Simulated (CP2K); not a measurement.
Runs of CP2K 2026.2 on NbW. It takes space group Fm-3m (No. 225, cubic). The conventional cell has a = 5.359 Å, b = 5.359 Å, c = 5.359 Å, α = 90.00°, β = 90.00°, γ = 90.00°. Nb (site symmetry m-3m) is surrounded by 6 W at 2.68 Å. W (site symmetry m-3m) has 6 Nb at 2.68 Å as nearest neighbours. The cell was built by a generator and needn't be a form met in nature.

| task | level | NGRIDS | hirshfeld SHAPE_FUNCTION | VORONOI_RADII | CUTOFF of the grids | gap on the mesh (eV) | pressure (GPa) |
| --- | --- | --- | --- | --- | --- | --- | --- |
| atomic charges | PBEsol | 4 | GAUSSIAN | COVALENT | 675 Ry | none | (a) |
| atomic charges | MS2 | 4 | GAUSSIAN | COVALENT | 675 Ry | none | -1.3 |
| single point | PBE | 5 | - | - | 450 Ry | none | 0.2 |
| atomic charges | PBE | 4 | GAUSSIAN | COVALENT | 675 Ry | none | 0.2 |

Alike in all rows: potentials or basis POTENTIAL_UZH Nb GTH-PBE-q13, W GTH-PBE-q14; TZVP-MOLOPT-PBE-GTH basis; no spin polarisation; cell as given; k mesh 9 × 9 × 9; smearing fermi-dirac 0.05 eV.

Estimate the missing entries.

(a) -5.0.

Caveats: the basis of atomic orbitals isn't converged, which shifts pressures, moduli and gaps; the potentials were made for another functional, which shifts forces and pressure (some runs).

A k mesh can miss the band edges, and the runs leave out spin-orbit coupling on Nb, W.

A gap of «none» marks a metal or a gap under the smearing width.

Run times: 4 timed runs behind this (inputs of 2 atoms) needed 1.7 to 4.6 min of wall time each, on one thread of AMD EPYC 9R45 (Zen 5) or Intel Xeon 6975P-C (Granite Rapids). Of these: PBE single point, 1.7 min. Launch command of the longest: `OMP_NUM_THREADS=1 cp2k.psmp -i nbw_charges.inp -o nbw_charges.out`. The hosts were shared, so the times are rough.
